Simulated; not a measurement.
# NbN: levels of theory, part 2 of 4

The task, for NbN: compare levels of theory.

DFT PBE, scalar-relativistic, plane waves, PAW, and further levels as typed in the inputs. The steps go on from the part before.

## (3) Relaxing cell and atoms: LDA

input.yaml

```yaml
crystal:
  lattice:
    - [0.0, 2.2, 2.2]
    - [2.2, 0.0, 2.2]
    - [2.2, 2.2, 0.0]
  atoms:
    - { symbol: Nb, position: [0.0, 0.0, 0.0] }
    - { symbol: "N", position: [0.5, 0.5, 0.5] }
scf:
  occupations: { method: gaussian, width: 0.1 }
output:
  forces: true
  stress: true
  eigenvalues: true
hamiltonian:
  xc: lda
kpoints:
  mp_grid: { grid: [16, 16, 16] }
relax:
  f_tol: 0.005
  max_steps: 60
  cell: { stress_tol: 0.02 }
```

Command:

```console
dft run input.yaml --threads 2 --pin off --max-ram 14336MiB --backend cpu --events-out ev --progress --plain --runs-dir out
```

Standard output:

```text
Warning: RAYON_NUM_THREADS=2 ignored (pool sized by the plan → 2); use --threads N
Engine: dft, x86_64-unknown-linux-gnu
Pseudopotentials: kind: paw
Pseudopotential: Nb, paw, valence charge 13, recommended cutoff 420 eV (normal), Nb.paw
Pseudopotential: N, paw, valence charge 5, recommended cutoff 420 eV (normal), N.paw
Functional definition: SPW92
  exchange = slater_x
  correlation = pw_c
Crystal: 2 atoms, lattice volume = 21.296 Å³
Basis set: ecut = 420 eV, 411 PW (Γ)
Bands: 13, of which v1, the nominal top of the filled ones, is band 9 counted from 1 (8 counted from 0)
Symmetry: 48 space group operations
Space group: Fm-3m (ITA 225), of the structure as read, at distance tolerance 2.8e-5 Å
k-points: 145 of 4096
Non-local potential: Nb, projectors of the file, l = 0: 3, l = 1: 2, l = 2: 2, l = 3: 1
Non-local potential: N, projectors of the file, l = 0: 2, l = 1: 2, l = 2: 1
PAW form: soft (Blöchl's): semilocal exchange-correlation on the pseudo side does not see the compensation charge
PAW frozen core: Nb, regenerated for the run's functional, and the local potential with it (the file was generated under x = pbe(κ = 0.804, μ = 0.2195149727645171), c = pbe(β = 0.06672455060314922))
PAW frozen core: N, regenerated for the run's functional, and the local potential with it (the file was generated under x = pbe(κ = 0.804, μ = 0.2195149727645171), c = pbe(β = 0.06672455060314922))
PAW one-centre angular grid: Nb, 590 points (default); XC on 64 Gauss nodes
PAW one-centre angular grid: N, 110 points (default); XC on 64 Gauss nodes
Initial density: superposition of atomic densities (neutral atoms: chi_scale 0, normalization atom), corrected by the library's trained network
Initial wavefunctions: pseudopotential atomic-orbital guess
Functional: x = slater, c = lda
SCF iter   1: F=—  HF=-4818.896862 eV  |F-HF|=—  |Δ(HF+E_count)|=         —  Δρ=8.98e-3  dr2=1.33e-2  ethr=1.77e-3  ⟨swp⟩=5.1  Hψ=22108  notcnv=0  defer=14
automatic band count: the SCF goes on with 17 bands, as 13 were too few: the levels above may hold too much charge
preconditioner: auto → none  [metal: Δε(μ)=0.011 eV  Ē_g=14.865 eV  σ=0.100 eV  W_gap=0.06  n_scr=8 (ndim 8)  ℏωp=25.4 eV  f_vac=0.000  D(μ)=1.27/eV (n_scr^D=14)  sad-step TF]
SCF iter   2: F=—  HF=-4818.895304 eV  |F-HF|=—  |Δ(HF+E_count)|=   1.56e-3  Δρ=6.00e-3  dr2=7.09e-3  ethr=7.39e-5  ⟨swp⟩=1.0  Hψ=3625  notcnv=0  defer=16
SCF iter   3: F=—  HF=-4818.893766 eV  |F-HF|=—  |Δ(HF+E_count)|=   1.54e-3  Δρ=9.71e-4  dr2=7.51e-5  ethr=3.94e-5  ⟨swp⟩=1.6  Hψ=2347  notcnv=0  defer=16
SCF iter   4: F=—  HF=-4818.893740 eV  |F-HF|=—  |Δ(HF+E_count)|=   2.59e-5  Δρ=1.93e-4  dr2=8.40e-6  ethr=4.17e-7  ⟨swp⟩=2.0  Hψ=3368  notcnv=0  defer=16
SCF iter   5: F=—  HF=-4818.893737 eV  |F-HF|=—  |Δ(HF+E_count)|=   2.94e-6  Δρ=3.81e-5  dr2=1.98e-7  ethr=4.66e-8  ⟨swp⟩=2.7  Hψ=3299  notcnv=0  defer=16
SCF iter   6: F=-4818.893737 eV  HF=-4818.893737 eV  |F-HF|=1.21e-10  |Δ(HF+E_count)|=   5.55e-8  Δρ=2.55e-6  dr2=2.86e-10  ethr=5.56e-10  ⟨swp⟩=7.1  Hψ=10809  notcnv=0
SCF 1 converged in 6 iterations: F = -4818.893737 eV  dr2 = 2.86e-10
relax step   1: F+E_penalty+E_count = -4818.89373712 eV  Δ(F+E_penalty+E_count) = +0.000e0 eV  max|allowed force component| = 3.813e-29 eV/Å  Δτ_max = 0.0000 Å  P = -9.938 GPa  Ω = 21.296 Å³  (6 SCF iters, dr2 threshold 1.00e-7 eV, accepted)
Crystal: 2 atoms, lattice volume = 20.435 Å³
Bands: 17, of which v1, the nominal top of the filled ones, is band 9 counted from 1 (8 counted from 0)
Initial density: handed on by an earlier stage of this run
Initial wavefunctions: those handed on with the density
iter 1 solved again at ethr=1.08e-4 eV; its pass at ethr=3.10e-3 eV (dr2=1.94e-2 eV) is discarded
SCF iter   1: F=—  HF=-4818.918434 eV  |F-HF|=—  |Δ(HF+E_count)|=         —  Δρ=9.68e-3  dr2=1.96e-2  ethr=1.08e-4  ⟨swp⟩=1.6  Hψ=14469  notcnv=0
preconditioner: auto → none  [metal: Δε(μ)=0.020 eV  Ē_g=15.422 eV  σ=0.100 eV  W_gap=0.11  n_scr=8 (ndim 8)  ℏωp=26.0 eV  f_vac=0.000  D(μ)=1.17/eV (n_scr^D=14)]
SCF iter   2: F=—  HF=-4818.914547 eV  |F-HF|=—  |Δ(HF+E_count)|=   3.89e-3  Δρ=3.90e-3  dr2=3.66e-3  ethr=1.08e-4  ⟨swp⟩=1.0  Hψ=2465  notcnv=0
SCF iter   3: F=—  HF=-4818.913718 eV  |F-HF|=—  |Δ(HF+E_count)|=   8.30e-4  Δρ=4.63e-4  dr2=3.08e-5  ethr=2.03e-5  ⟨swp⟩=1.1  Hψ=2531  notcnv=0
SCF iter   4: F=—  HF=-4818.913716 eV  |F-HF|=—  |Δ(HF+E_count)|=   2.05e-6  Δρ=6.63e-5  dr2=4.87e-7  ethr=1.71e-7  ⟨swp⟩=2.2  Hψ=2964  notcnv=0
iter 5 did not close the SCF: its close was put off for the readings that it lacked (scf_convergence_deferred on its scf_iter line)
SCF iter   5: F=-4818.913716 eV  HF=-4818.913716 eV  |F-HF|=1.44e-9  |Δ(HF+E_count)|=   2.71e-8  Δρ=6.65e-6  dr2=1.61e-9  ethr=2.70e-9  ⟨swp⟩=2.5  Hψ=3603  notcnv=0
SCF iter   6: F=-4818.913716 eV  HF=-4818.913716 eV  |F-HF|=7.28e-12  |Δ(HF+E_count)|=   1.84e-9  Δρ=4.56e-7  dr2=1.64e-11  ethr=8.95e-12  ⟨swp⟩=1.2  Hψ=6033  notcnv=0
SCF 2 converged in 6 iterations: F = -4818.913716 eV  dr2 = 1.64e-11
relax step   2: F+E_penalty+E_count = -4818.91371559 eV  Δ(F+E_penalty+E_count) = -1.998e-2 eV  max|allowed force component| = 2.708e-29 eV/Å  Δτ_max = 0.0000 Å  P = +4.121 GPa  Ω = 20.435 Å³  energy of the carried Pulay correction = +2.980e-3 eV  (6 SCF iters, dr2 threshold 2.00e-7 eV, accepted)
Crystal: 2 atoms, lattice volume = 20.680 Å³
iter 1 solved again at ethr=1.03e-5 eV; its pass at ethr=3.10e-3 eV (dr2=1.86e-3 eV) is discarded
SCF iter   1: F=—  HF=-4818.916247 eV  |F-HF|=—  |Δ(HF+E_count)|=         —  Δρ=2.90e-3  dr2=1.79e-3  ethr=1.03e-5  ⟨swp⟩=1.0  Hψ=12816  notcnv=0
preconditioner: auto → none  [metal: Δε(μ)=0.022 eV  Ē_g=15.225 eV  σ=0.100 eV  W_gap=0.12  n_scr=8 (ndim 8)  ℏωp=25.8 eV  f_vac=0.000  D(μ)=1.22/eV (n_scr^D=14)]
SCF iter   2: F=—  HF=-4818.915898 eV  |F-HF|=—  |Δ(HF+E_count)|=   3.48e-4  Δρ=1.19e-3  dr2=3.46e-4  ethr=9.97e-6  ⟨swp⟩=1.0  Hψ=2465  notcnv=0
SCF iter   3: F=—  HF=-4818.915821 eV  |F-HF|=—  |Δ(HF+E_count)|=   7.78e-5  Δρ=1.43e-4  dr2=3.04e-6  ethr=1.92e-6  ⟨swp⟩=1.1  Hψ=2518  notcnv=0
SCF iter   4: F=—  HF=-4818.915819 eV  |F-HF|=—  |Δ(HF+E_count)|=   1.34e-6  Δρ=2.18e-5  dr2=5.91e-8  ethr=1.69e-8  ⟨swp⟩=2.2  Hψ=2989  notcnv=0
iter 5 did not close the SCF: its close was put off for the readings that it lacked (scf_convergence_deferred on its scf_iter line)
SCF iter   5: F=-4818.915819 eV  HF=-4818.915819 eV  |F-HF|=1.48e-10  |Δ(HF+E_count)|=   5.65e-9  Δρ=2.00e-6  dr2=1.52e-10  ethr=3.29e-10  ⟨swp⟩=2.5  Hψ=3631  notcnv=0
SCF iter   6: F=-4818.915819 eV  HF=-4818.915819 eV  |F-HF|=9.09e-13  |Δ(HF+E_count)|=  1.96e-10  Δρ=1.60e-7  dr2=2.61e-12  ethr=1.00e-12  ⟨swp⟩=1.0  Hψ=5932  notcnv=0
SCF 3 converged in 6 iterations: F = -4818.915819 eV  dr2 = 2.61e-12
relax step   3: F+E_penalty+E_count = -4818.91581933 eV  Δ(F+E_penalty+E_count) = -2.104e-3 eV  max|allowed force component| = 3.188e-30 eV/Å  Δτ_max = 0.0000 Å  P = -0.199 GPa  Ω = 20.680 Å³  energy of the carried Pulay correction = +2.119e-3 eV  (6 SCF iters, dr2 threshold 2.00e-7 eV, accepted)
Crystal: 2 atoms, lattice volume = 20.669 Å³
iter 1 solved again at ethr=2.15e-8 eV; its pass at ethr=3.10e-3 eV (dr2=3.87e-6 eV) is discarded
SCF iter   1: F=—  HF=-4818.915867 eV  |F-HF|=—  |Δ(HF+E_count)|=         —  Δρ=1.33e-4  dr2=3.74e-6  ethr=2.15e-8  ⟨swp⟩=1.0  Hψ=11872  notcnv=0
preconditioner: auto → none  [metal: Δε(μ)=0.026 eV  Ē_g=15.245 eV  σ=0.100 eV  W_gap=0.14  n_scr=8 (ndim 8)  ℏωp=25.8 eV  f_vac=0.000  D(μ)=1.21/eV (n_scr^D=14)]
SCF iter   2: F=—  HF=-4818.915866 eV  |F-HF|=—  |Δ(HF+E_count)|=   7.29e-7  Δρ=5.41e-5  dr2=7.17e-7  ethr=2.08e-8  ⟨swp⟩=1.0  Hψ=2465  notcnv=0
iter 3 did not close the SCF: its close was put off for the readings that it lacked (scf_convergence_deferred on its scf_iter line)
SCF iter   3: F=-4818.915866 eV  HF=-4818.915866 eV  |F-HF|=3.60e-9  |Δ(HF+E_count)|=   1.61e-7  Δρ=6.52e-6  dr2=6.19e-9  ethr=3.98e-9  ⟨swp⟩=1.1  Hψ=2520  notcnv=0
iter 4 did not close the SCF: its close was put off for the readings that it lacked (scf_convergence_deferred on its scf_iter line)
SCF iter   4: F=-4818.915866 eV  HF=-4818.915866 eV  |F-HF|=5.73e-11  |Δ(HF+E_count)|=  7.29e-10  Δρ=9.94e-7  dr2=1.22e-10  ethr=3.44e-11  ⟨swp⟩=2.2  Hψ=3003  notcnv=0
iter 5 did not close the SCF: its close was put off for the readings that it lacked (scf_convergence_deferred on its scf_iter line)
SCF iter   5: F=-4818.915866 eV  HF=-4818.915866 eV  |F-HF|=0.00e0  |Δ(HF+E_count)|=  1.18e-11  Δρ=9.25e-8  dr2=3.22e-13  ethr=1.00e-12  ⟨swp⟩=2.3  Hψ=3543  notcnv=0
SCF iter   6: F=-4818.915866 eV  HF=-4818.915866 eV  |F-HF|=9.09e-13  |Δ(HF+E_count)|=    0.00e0  Δρ=6.83e-9  dr2=4.73e-15  ethr=1.00e-12  ⟨swp⟩=1.0  Hψ=5510  notcnv=0
SCF 4 converged in 6 iterations: F = -4818.915866 eV  dr2 = 4.73e-15
relax step   4: F+E_penalty+E_count = -4818.91586631 eV  Δ(F+E_penalty+E_count) = -4.698e-5 eV  max|allowed force component| = 1.946e-29 eV/Å  Δτ_max = 0.0000 Å  P = -0.004 GPa  Ω = 20.669 Å³  energy of the carried Pulay correction = +2.159e-3 eV  (6 SCF iters, dr2 threshold 9.86e-8 eV, accepted)
Initial wavefunctions: pseudopotential atomic-orbital guess (no wavefunctions were taken with the density)
iter 1 solved again at ethr=5.21e-8 eV; its pass at ethr=3.10e-3 eV (dr2=9.37e-6 eV) is discarded
SCF iter   1: F=—  HF=-4818.914000 eV  |F-HF|=—  |Δ(HF+E_count)|=         —  Δρ=1.79e-4  dr2=1.15e-6  ethr=5.21e-8  ⟨swp⟩=3.0  Hψ=17938  notcnv=0
preconditioner: auto → none  [metal: Δε(μ)=0.025 eV  Ē_g=15.245 eV  σ=0.100 eV  W_gap=0.14  n_scr=8 (ndim 8)  ℏωp=25.8 eV  f_vac=0.000  D(μ)=1.21/eV (n_scr^D=14)]
SCF iter   2: F=—  HF=-4818.914000 eV  |F-HF|=—  |Δ(HF+E_count)|=   3.61e-7  Δρ=8.28e-5  dr2=1.81e-7  ethr=6.36e-9  ⟨swp⟩=2.1  Hψ=3133  notcnv=0
SCF iter   3: F=—  HF=-4818.914000 eV  |F-HF|=—  |Δ(HF+E_count)|=   7.63e-8  Δρ=8.36e-6  dr2=2.51e-9  ethr=1.01e-9  ⟨swp⟩=2.1  Hψ=3048  notcnv=0
SCF iter   4: F=—  HF=-4818.914000 eV  |F-HF|=—  |Δ(HF+E_count)|=   1.47e-9  Δρ=7.51e-7  dr2=5.44e-11  ethr=1.40e-11  ⟨swp⟩=2.2  Hψ=3473  notcnv=0
iter 5 did not close the SCF: its close was put off for the readings that it lacked (scf_convergence_deferred on its scf_iter line)
SCF iter   5: F=-4818.914000 eV  HF=-4818.914000 eV  |F-HF|=0.00e0  |Δ(HF+E_count)|=  1.55e-11  Δρ=8.90e-8  dr2=4.63e-13  ethr=1.00e-12  ⟨swp⟩=1.9  Hψ=3378  notcnv=0
SCF iter   6: F=-4818.914000 eV  HF=-4818.914000 eV  |F-HF|=9.09e-13  |Δ(HF+E_count)|=  9.09e-13  Δρ=8.12e-9  dr2=9.19e-15  ethr=1.00e-12  ⟨swp⟩=3.0  Hψ=7667  notcnv=0
SCF 5 converged in 6 iterations: F = -4818.914000 eV  dr2 = 9.19e-15
relax step   5: F+E_penalty+E_count = -4818.91399993 eV  Δ(F+E_penalty+E_count) = +1.866e-3 eV  max|allowed force component| = 2.130e-29 eV/Å  Δτ_max = 0.0000 Å  P = -0.148 GPa  Ω = 20.669 Å³  stress off target by 1.48e-1 GPa  SCF on the basis re-selected at this cell (its energy is not comparable with the rows above)  (6 SCF iters)
basis re-selected at this cell: Δ(F+E_penalty+E_count) = +1.866e-3 eV, ΔP = -0.144 GPa vs the last step (what re-selecting the basis moved, of the pressure what is left beyond the Pulay correction that the steps carried, after the strain that the cell walked since its last selection, with what the two solves' SCF thresholds leave and, on support functions, any second-order correction that the steps lacked; it is no measure of the basis error at this ecutwfc). This SCF's stress stands 1.48e-1 GPa from its target on what of the cell is left free (relax.cell.stress_tol is 2.00e-2 GPa) and its largest allowed force component is 2.13e-29 eV/Å (relax.f_tol is 5.00e-3 eV/Å): not within both, so this SCF does not close the relaxation
Crystal: 2 atoms, lattice volume = 20.660 Å³
iter 1 solved again at ethr=1.24e-8 eV; its pass at ethr=3.10e-3 eV (dr2=2.23e-6 eV) is discarded
SCF iter   1: F=—  HF=-4818.914034 eV  |F-HF|=—  |Δ(HF+E_count)|=         —  Δρ=1.01e-4  dr2=2.15e-6  ethr=1.24e-8  ⟨swp⟩=1.0  Hψ=11878  notcnv=0
preconditioner: auto → none  [metal: Δε(μ)=0.026 eV  Ē_g=15.250 eV  σ=0.100 eV  W_gap=0.14  n_scr=8 (ndim 8)  ℏωp=25.8 eV  f_vac=0.000  D(μ)=1.21/eV (n_scr^D=14)]
SCF iter   2: F=—  HF=-4818.914034 eV  |F-HF|=—  |Δ(HF+E_count)|=   4.20e-7  Δρ=4.11e-5  dr2=4.13e-7  ethr=1.20e-8  ⟨swp⟩=1.0  Hψ=2465  notcnv=0
iter 3 did not close the SCF: its close was put off for the readings that it lacked (scf_convergence_deferred on its scf_iter line)
SCF iter   3: F=-4818.914034 eV  HF=-4818.914034 eV  |F-HF|=2.05e-9  |Δ(HF+E_count)|=   9.28e-8  Δρ=4.94e-6  dr2=3.54e-9  ethr=2.30e-9  ⟨swp⟩=1.1  Hψ=2524  notcnv=0
iter 4 did not close the SCF: its close was put off for the readings that it lacked (scf_convergence_deferred on its scf_iter line)
SCF iter   4: F=-4818.914034 eV  HF=-4818.914034 eV  |F-HF|=3.46e-11  |Δ(HF+E_count)|=  4.73e-10  Δρ=7.53e-7  dr2=7.12e-11  ethr=1.97e-11  ⟨swp⟩=2.2  Hψ=2995  notcnv=0
iter 5 did not close the SCF: its close was put off for the readings that it lacked (scf_convergence_deferred on its scf_iter line)
SCF iter   5: F=-4818.914034 eV  HF=-4818.914034 eV  |F-HF|=9.09e-13  |Δ(HF+E_count)|=  7.28e-12  Δρ=6.91e-8  dr2=1.92e-13  ethr=1.00e-12  ⟨swp⟩=1.3  Hψ=2657  notcnv=0
SCF iter   6: F=-4818.914034 eV  HF=-4818.914034 eV  |F-HF|=2.73e-12  |Δ(HF+E_count)|=  2.73e-12  Δρ=1.59e-8  dr2=3.46e-14  ethr=1.00e-12  ⟨swp⟩=1.0  Hψ=5510  notcnv=0
SCF 6 converged in 6 iterations: F = -4818.914034 eV  dr2 = 3.46e-14
relax step   6: F+E_penalty+E_count = -4818.91403370 eV  Δ(F+E_penalty+E_count) = -3.377e-5 eV  max|allowed force component| = 1.946e-29 eV/Å  Δτ_max = 0.0000 Å  P = -0.000 GPa  Ω = 20.660 Å³  energy of the carried Pulay correction = +2.978e-5 eV  (6 SCF iters, dr2 threshold 5.45e-8 eV, accepted)
iter 1 solved again at ethr=6.65e-8 eV; its pass at ethr=3.10e-3 eV (dr2=1.20e-5 eV) is discarded
SCF iter   1: F=—  HF=-4818.914012 eV  |F-HF|=—  |Δ(HF+E_count)|=         —  Δρ=2.16e-6  dr2=2.85e-10  ethr=6.65e-8  ⟨swp⟩=3.0  Hψ=17858  notcnv=0
eigensolver tolerance schedule: the retry pair's looser diagonalisation over-reported the residual by 41930.36 of it (diagonalisation noise at 8.96 of the residual, at the tolerance the schedule requests for it); recorded, not acted on — ethr = c·dr2/N_el stays at c = 1.0e-1
preconditioner: auto → none  [metal: Δε(μ)=0.025 eV  Ē_g=15.250 eV  σ=0.100 eV  W_gap=0.14  n_scr=8 (ndim 8)  ℏωp=25.8 eV  f_vac=0.000  D(μ)=1.21/eV (n_scr^D=14)]
SCF iter   2: F=—  HF=-4818.914014 eV  |F-HF|=—  |Δ(HF+E_count)|=   1.37e-6  Δρ=8.83e-7  dr2=2.54e-11  ethr=1.59e-12  ⟨swp⟩=3.2  Hψ=4884  notcnv=0
SCF iter   3: F=—  HF=-4818.914014 eV  |F-HF|=—  |Δ(HF+E_count)|=  1.00e-11  Δρ=3.98e-7  dr2=5.06e-12  ethr=1.00e-12  ⟨swp⟩=1.0  Hψ=2465  notcnv=0
iter 4 did not close the SCF: its close was put off for the readings that it lacked (scf_convergence_deferred on its scf_iter line)
SCF iter   4: F=-4818.914014 eV  HF=-4818.914014 eV  |F-HF|=9.09e-13  |Δ(HF+E_count)|=  2.73e-12  Δρ=2.73e-8  dr2=7.91e-14  ethr=1.00e-12  ⟨swp⟩=1.0  Hψ=2465  notcnv=0
iter 5 did not close the SCF: its close was put off for the readings that it lacked (scf_convergence_deferred on its scf_iter line)
SCF iter   5: F=-4818.914014 eV  HF=-4818.914014 eV  |F-HF|=0.00e0  |Δ(HF+E_count)|=  9.09e-13  Δρ=3.72e-9  dr2=2.20e-15  ethr=1.00e-12  ⟨swp⟩=1.0  Hψ=2465  notcnv=0
iter 6 did not close the SCF: its close was put off for the readings that it lacked (scf_convergence_deferred on its scf_iter line)
SCF iter   6: F=-4818.914014 eV  HF=-4818.914014 eV  |F-HF|=0.00e0  |Δ(HF+E_count)|=    0.00e0  Δρ=1.47e-9  dr2=2.83e-16  ethr=1.00e-12  ⟨swp⟩=1.0  Hψ=2465  notcnv=0
iter 7 did not close the SCF: its close was put off for the readings that it lacked (scf_convergence_deferred on its scf_iter line)
SCF iter   7: F=-4818.914014 eV  HF=-4818.914014 eV  |F-HF|=1.82e-12  |Δ(HF+E_count)|=  1.82e-12  Δρ=3.62e-10  dr2=2.53e-17  ethr=1.00e-12  ⟨swp⟩=1.0  Hψ=2465  notcnv=0
SCF iter   8: F=-4818.914014 eV  HF=-4818.914014 eV  |F-HF|=0.00e0  |Δ(HF+E_count)|=  2.73e-12  Δρ=5.87e-11  dr2=4.79e-19  ethr=1.00e-12  ⟨swp⟩=1.1  Hψ=5532  notcnv=0
SCF 7 converged in 8 iterations: F = -4818.914014 eV  dr2 = 4.79e-19
relax step   7: F+E_penalty+E_count = -4818.91401352 eV  Δ(F+E_penalty+E_count) = +2.018e-5 eV  max|allowed force component| = 2.735e-29 eV/Å  Δτ_max = 0.0000 Å  P = -0.001 GPa  Ω = 20.660 Å³  stress off target by 1.49e-3 GPa  SCF on the basis re-selected at this cell (its energy is not comparable with the rows above)  (8 SCF iters)
basis re-selected at this cell: Δ(F+E_penalty+E_count) = +2.018e-5 eV, ΔP = -0.001 GPa vs the last step (what re-selecting the basis moved, of the pressure what is left beyond the Pulay correction that the steps carried, after the strain that the cell walked since its last selection, with what the two solves' SCF thresholds leave and, on support functions, any second-order correction that the steps lacked; it is no measure of the basis error at this ecutwfc). This SCF's stress stands 1.49e-3 GPa from its target on what of the cell is left free (relax.cell.stress_tol is 2.00e-2 GPa) and its largest allowed force component is 2.73e-29 eV/Å (relax.f_tol is 5.00e-3 eV/Å): within both
SCF converged after 8 iterations
Free energy (F): -4818.914014 eV
Harris-Foulkes:  -4818.914014 eV  (|F-HF|=0.00e0)
Internal energy: -4818.907977 eV  (E = F + TS)
E sigma→0 (E₀):  -4818.910995 eV
Entropy (-TS):   -0.006036 eV (-3.018 meV/atom)
Fermi energy:    20.893563 eV
--- Per-component energies (eV) ---
  E_band       = -4.386034
  E_kinetic    = 530.724304
  E_local      = -710.162478  (includes V_loc(G=0)·N_el)
  E_nonlocal   = 169.764952
  E_hartree    = 213.631454
  E_xc         = -236.169975
  E_vxc        = -291.624418  (∫ρ·V_xc dr)
  E_paw        = -3082.811712  (= ΣΔE_a)
  E_vpaw       = -130.351408  (= ΣTr[D̂ρ^β])
  E_aug_tail   = 0.000105  (compensation charges beyond the density's cutoff)
  E_ewald      = -1704.390366
  E_core_change = 0.505738  (= ΣΔE_core)
  E_smearing   = -0.006036  (= −TS)
  E_closure    = 0.000000  (closes the sum)
  Σ components = -4818.914014   (vs F -4818.914014, Δ=0.00e0)
--- Forces (eV/Å), atoms counted from 1 ---
  atom   1  Nb    -0.00000000     0.00000000    -0.00000000
  atom   2  N      0.00000000    -0.00000000     0.00000000
  max |Σ_I F_I| component: 4.21e-29 eV/Å
--- Stress (GPa, compression-positive) ---
       -0.001489       0.000000      -0.000000
       -0.000000      -0.001489      -0.000000
       -0.000000      -0.000000      -0.001489
  P = ⅓ Tr σ = -0.0015 GPa (-0.015 kbar)
--- Band table (eV; the first three rows and the last of 145) ---
  k-point 0: bands = ["-35.3222", "-11.0118", "-11.0118", "-11.0118", "3.3064", "17.4811", "17.4811", "17.4811", "18.7939", "18.7939", "18.7939", "20.7135", "20.7135", "24.4436", "30.2442", "44.1066", "44.1066"]
  k-point 1: bands = ["-35.3164", "-11.0609", "-11.0157", "-11.0157", "3.3990", "16.9937", "17.0973", "17.0973", "18.9498", "18.9498", "19.0688", "21.1385", "21.1385", "24.6716", "30.5139", "43.1132", "43.5770"]
  k-point 2: bands = ["-35.2997", "-11.1984", "-11.0267", "-11.0267", "3.6643", "16.0444", "16.3505", "16.3505", "19.2898", "19.2898", "19.4805", "22.1240", "22.1240", "25.2686", "31.2550", "41.3888", "42.1997"]
  k-point 144: bands = ["-35.1155", "-11.6907", "-11.6907", "-11.4353", "4.7080", "14.0332", "14.7923", "14.7923", "20.7748", "20.7748", "23.8517", "24.5937", "25.6222", "32.8630", "32.9882", "32.9882", "37.2761"]
--- Relaxed structure (5 steps of the walk, 5 accepted, 2 SCFs on fresh bases) ---
  F+E_penalty+E_count = -4818.91401352 eV   max|allowed force component| = 2.735e-29 eV/Å   (the final SCF, on the basis selected at the relaxed cell)
  cell:  # Å, volume = 20.6603 Å³
    - [1.604246326217028e-33, 2.177887969546695, 2.177887969546695]
    - [2.177887969546695, 1.634499522192231e-33, 2.177887969546695]
    - [2.177887969546695, 2.177887969546695, 4.888372544059206e-34]
  atoms:
    - { symbol: Nb, position: [6.419766481290982e-34, -5.5443437792967764e-34, -1.4590378366572363e-34] }
    - { symbol: N, position: [0.49999999999999994, 0.49999999999999994, 0.49999999999999994] }
```

Run time: 10 s. Hardware: 2 threads of Intel Xeon Platinum 8259CL at 2.50GHz (Skylake/Cascade Lake), shared host; peak memory 0.44 GiB.

The steps of the relaxation:

| step | E - E(step 1) (eV/cell) | largest force component (eV/Å) | pressure (GPa) | volume (Å³) |
| --- | --- | --- | --- | --- |
| 1 | 0.0000 | 0.0000 | -9.94 | 21.30 |
| 2 | -0.0200 | 0.0000 | 4.12 | 20.44 |
| 3 | -0.0221 | 0.0000 | -0.20 | 20.68 |
| 4 | -0.0221 | 0.0000 | 0.00 | 20.67 |
| 5 | -0.0203 | 0.0000 | -0.15 | 20.67 |
| 6 | -0.0203 | 0.0000 | 0.00 | 20.66 |
| 7 | -0.0203 | 0.0000 | 0.00 | 20.66 |

Step 1 is the start. Steps 5, 7 each repeat the geometry before them on a plane-wave basis chosen anew, so the energy can jump there without any move.

Lengths and angles in the start's conventional setting:

|  | before | after | change |
| --- | --- | --- | --- |
| a (Å) | 4.400 | 4.356 | -1.0 % |
| b (Å) | 4.400 | 4.356 | -1.0 % |
| c (Å) | 4.400 | 4.356 | -1.0 % |
| volume (Å³/atom) | 10.65 | 10.33 | -3.0 % |
| shortest distance (Å) | 2.200 | 2.178 | -1.0 % |
| space group (0.01 Å) | Fm-3m | Fm-3m | same |

The run keeps the 48 symmetry operations of the start, so it could not have lowered the symmetry.

(Part 2 of 4 ends here.)
